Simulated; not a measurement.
Computed with DFT PBE, scalar-relativistic, plane waves, PAW. Each cell gets a short relaxation within its symmetry: 420 eV, a coarse mesh through Γ, smearing of 0.2 eV, at most 16 steps to 0.08 eV/Å and 0.8 GPa. No spin polarisation. Energies are free energies per atom, good to about 0.1 eV/atom between metallic cells, end volumes are rough, and groups of ends are read at 0.1 Å.

Two unrelaxed guesses for YbB6:

Cell 1.

```yaml
crystal:
  lattice:
    - [4.72717, 0.00000, 0.00000]
    - [-2.36359, 4.09385, 0.00000]
    - [0.00000, 0.00000, 4.31934]
  atoms:
    - { symbol: Yb, position: [0.00000, 0.00000, 0.00000] }
    - { symbol: B, position: [0.30051, 0.52398, 0.00000] }
    - { symbol: B, position: [0.47602, 0.77654, 0.00000] }
    - { symbol: B, position: [0.22346, 0.69949, 0.00000] }
    - { symbol: B, position: [0.52398, 0.30051, 0.00000] }
    - { symbol: B, position: [0.77654, 0.47602, 0.00000] }
    - { symbol: B, position: [0.69949, 0.22346, 0.00000] }
```

Cell 2.

```yaml
crystal:
  lattice:
    - [4.39137, 0.00000, 0.00000]
    - [-2.19568, 3.80304, 0.00000]
    - [0.00000, 0.00000, 4.41726]
  atoms:
    - { symbol: Yb, position: [0.00000, 0.00000, 0.00000] }
    - { symbol: B, position: [0.50000, 0.00000, 0.50000] }
    - { symbol: B, position: [0.00000, 0.50000, 0.50000] }
    - { symbol: B, position: [0.50000, 0.50000, 0.50000] }
    - { symbol: B, position: [0.33333, 0.66667, 0.50000] }
    - { symbol: B, position: [0.66667, 0.33333, 0.50000] }
    - { symbol: B, position: [0.00000, 0.00000, 0.50000] }
```

Question: Which is lower as given, and which after relaxing?

Answer: As given, cell 2 is lower by 4.56 eV/atom. Relaxed, cell 1 is lower by 0.71 eV/atom, so the order turns round. Cell 1 goes from P-62m at 11.9 Å³/atom to P-62m at 22.8 Å³/atom and gains 7.10 eV/atom. Cell 2 goes from P6/mmm at 10.5 Å³/atom to P6/mmm at 17.4 Å³/atom and gains 1.83 eV/atom. The closest pair in cell 1 goes from B–B at 1.06 Å to B–B at 1.55 Å. The closest pair in cell 2 goes from B–B at 1.27 Å to B–B at 1.58 Å. At the end: counting B atoms around Yb (those within 1.25 times the shortest such distance or 1.15 times the sum of covalent radii), cell 1 has Yb 12 and cell 2 has Yb 2. Cell 1 and cell 2 both hold B–B nets. The lowest end among all the guesses of this search lies 0.87 eV/atom under the better of the two.

Weakly bound directions are ill-defined at this level, which has no dispersion term (P-62m, P6/mmm), and this can change margins and order among such cells. The 4f shell of Yb is treated without a Hubbard U.

Of two of the runs behind this (PBE cell relaxation; inputs of 7 atoms), the shorter took 69 s of wall time and the longer 2.7 min, on one thread of Arm Neoverse N1. Launch command: `dft run input.yaml --threads 1 --pin off --max-ram 2560MiB --backend cpu --events-out ev --progress --plain --runs-dir out`. The hosts were shared, so the times are rough. The program was a development build.
